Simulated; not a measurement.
# An added O started as a split pair with an O atom in monoclinic HfO2, 97 atoms, charge −2 (first site at 0.464, 0.419, 0.580 in fractions of the cell)

All numbers come from an electronic-structure code (PAW, plane waves, no spin–orbit coupling) at the single k point (¼, ¼, ¼) without its symmetry partners. The atoms were relaxed with PBEsol in a fixed cell; other functionals are single points on those atoms unless said otherwise. The valence top and gap of the host come from its small cell on a dense mesh, with the band extrema sought between the mesh points, lined up by the mean potential, PBEsol gap 3.97 eV, HSE06 gap 5.67 eV. The charge correction uses an assumed dielectric constant of 18.

Relaxed structure:

```
Hf O
1.0
    10.19203    0.00000   -0.02812
     0.00000   10.35305    0.00000
    -1.73065    0.00000   10.39827
Hf O
32 65
Direct
  0.13972 0.02236 0.10533
  0.13795 0.02206 0.60509
  0.13950 0.52238 0.10594
  0.14133 0.52091 0.60197
  0.63650 0.02567 0.11265
  0.64214 0.01887 0.60520
  0.62941 0.51328 0.11012
  0.63925 0.52799 0.61412
  0.36034 0.28017 0.13897
  0.37269 0.27265 0.63027
  0.36065 0.76954 0.14738
  0.36167 0.77317 0.64573
  0.86161 0.26939 0.15214
  0.85991 0.27339 0.64819
  0.85962 0.77102 0.15069
  0.86388 0.77217 0.64968
  0.37509 0.47084 0.40059
  0.36284 0.47396 0.88263
  0.36363 0.97942 0.39569
  0.36057 0.98063 0.89723
  0.86135 0.47728 0.39888
  0.86156 0.47788 0.90229
  0.85776 0.98396 0.39737
  0.86253 0.97921 0.90049
  0.14275 0.22861 0.35559
  0.13984 0.22940 0.85091
  0.13925 0.72823 0.35548
  0.13997 0.72770 0.85544
  0.60860 0.24474 0.36310
  0.63899 0.22754 0.85689
  0.63943 0.72853 0.35900
  0.63824 0.73066 0.86117
  0.03607 0.16608 0.17405
  0.03340 0.16810 0.67251
  0.03331 0.66738 0.17305
  0.03550 0.66693 0.67409
  0.52822 0.16944 0.18042
  0.54146 0.16383 0.67274
  0.53341 0.66551 0.17276
  0.54292 0.68366 0.67449
  0.47048 0.39827 0.04551
  0.44374 0.28163 0.44772
  0.46290 0.91971 0.08386
  0.46305 0.92229 0.58152
  0.96754 0.41620 0.08237
  0.96490 0.41796 0.58077
  0.96585 0.91700 0.08205
  0.96329 0.91965 0.58163
  0.49022 0.40030 0.27131
  0.46573 0.32736 0.81762
  0.46144 0.82647 0.33149
  0.46387 0.83414 0.83344
  0.96945 0.33327 0.33200
  0.96608 0.33424 0.83098
  0.96326 0.83415 0.33157
  0.96730 0.83297 0.83273
  0.03232 0.08409 0.42229
  0.03586 0.08312 0.92268
  0.03306 0.58446 0.42269
  0.03427 0.58432 0.92522
  0.54606 0.06429 0.41586
  0.53423 0.08490 0.92800
  0.53763 0.58944 0.43368
  0.53482 0.58218 0.91931
  0.22787 0.37462 0.23910
  0.22356 0.37722 0.73535
  0.22308 0.87844 0.24038
  0.22342 0.87890 0.74077
  0.73130 0.37836 0.24363
  0.72415 0.38055 0.74471
  0.72113 0.87975 0.24336
  0.72699 0.88115 0.74511
  0.27536 0.13164 0.00797
  0.27051 0.12385 0.50897
  0.27787 0.62795 0.00925
  0.27554 0.63287 0.50870
  0.77578 0.12709 0.01500
  0.77508 0.13283 0.51544
  0.77238 0.62562 0.01877
  0.77931 0.63032 0.51640
  0.27848 0.11985 0.25835
  0.27708 0.12036 0.75814
  0.27432 0.61835 0.26003
  0.27654 0.62336 0.75743
  0.77328 0.12290 0.26288
  0.77935 0.12256 0.76599
  0.77423 0.62146 0.26678
  0.77764 0.62287 0.76830
  0.21821 0.37502 0.48799
  0.22324 0.37495 0.98592
  0.22323 0.87166 0.49058
  0.22389 0.87136 0.99069
  0.72024 0.37735 0.49536
  0.72604 0.36818 0.99370
  0.72544 0.86920 0.49379
  0.72375 0.87166 0.99557
  0.45534 0.45076 0.60517
```

Chemical potentials μ are those of reference phases of the elements at zero temperature by the same functional (the usual solids, diamond for C, grey Sn, and the molecules H2, N2, O2, F2, Cl2, Br2 and S8).

```
functional  E(defect) − E(host) − Σ nμ + q·E_VBM (eV)  monopole (eV)  alignment (eV)  formation energy at E_F = VBM (eV)  moment (μB)             wall time, shared host
    PBEsol                                       4.20           0.44           -0.26                                4.38  0 (no spin)  30 s on NVIDIA GB300 (relaxation)
     HSE06                                       6.67           0.44           -0.25                                6.86  0 (no spin)               82 s on NVIDIA GB300
```

HSE06 one-electron levels near the gap (the ten most localised at most), from the host's valence top, not corrected for the charge's images:

```csv
level (eV),spin,filling,atoms sharing it,element of the atom with most weight
-0.29,both,2.00,18.3,O
-0.25,both,2.00,20.3,O
-0.13,both,2.00,21.4,O
0.30,both,2.00,6.2,O
0.43,both,2.00,6.5,O
5.85,both,0.00,52.7,spread
5.95,both,0.00,58.1,spread
```

All elements are taken at their own reference at once; growth conditions shift these energies, within the limits that competing phases set.

One k point and a cell of this size can leave errors of several tenths of an eV in such numbers.
